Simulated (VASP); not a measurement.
# Ge₂: zero-field splitting by spin-spin coupling

Ge₂, molecule in box, 2 atoms in the cell. BLYP, spin-spin zero-field splitting; PAW potentials Ge_d (PBE set).

Vacuum (Å): 10; Spin moment (muB): 2.

## Input

INCAR.step1:
```
PREC = Accurate
ENCUT = 700
EDIFF = 1E-6
NELM = 200
ALGO = Normal
ISMEAR = 0
SIGMA = 0.01
LREAL = False
LASPH = True
LMAXMIX = 4
LORBIT = 11
LWAVE = True
LCHARG = False
GGA = B5
ALDAX = 1.0
AGGAX = 1.0
AGGAC = 1.0
ALDAC = 0.0
ISYM = 0
ISPIN = 2
NUPDOWN = 2
MAGMOM = 1 1
NBANDS = 20
IBRION = 2
NSW = 40
EDIFFG = -0.01
```

INCAR.step2, as INCAR.step1 but for:
```
- EDIFF = 1E-6
- LWAVE = True
- ISYM = 0
- IBRION = 2
- NSW = 40
- EDIFFG = -0.01
+ EDIFF = 1E-7
+ LWAVE = False
+ ISYM = 3
+ LDMATRIX = True
+ ISTART = 1
+ PRECFOCK = Accurate
```

KPOINTS:
```
k-points
0
Gamma
  1 1 1
```

POSCAR.step1:
```
Ge
1.0
   10.0000000000      0.0000000000      0.0000000000
    0.0000000000     10.3000000000      0.0000000000
    0.0000000000      0.0000000000     13.0200000000
Ge
2
Direct
    0.5000000000      0.5000000000      0.4070660500
    0.5000000000      0.5000000000      0.5929339500
```

Commands (each step's output is kept before the next begins):
```
cat potpaw_PBE.64/Ge_d/POTCAR > POTCAR
cp INCAR.step1 INCAR
cp POSCAR.step1 POSCAR
mpirun -np 4 vasp_std > vasp.out
cp CONTCAR POSCAR
cp INCAR.step2 INCAR
mpirun -np 4 vasp_std > vasp.out
```

## Result

- D (MHz): 1996
- D (cm^-1): 0.067
- E (MHz): 6

Limits: The spin-orbit part of D isn't included, and with heavy atoms it is far larger than this; images across the vacuum add a share that falls as the box grows.

VASP 6.6.1 took 722 s on 4 cores (AMD EPYC 7R43 (Zen 3)), a shared host.
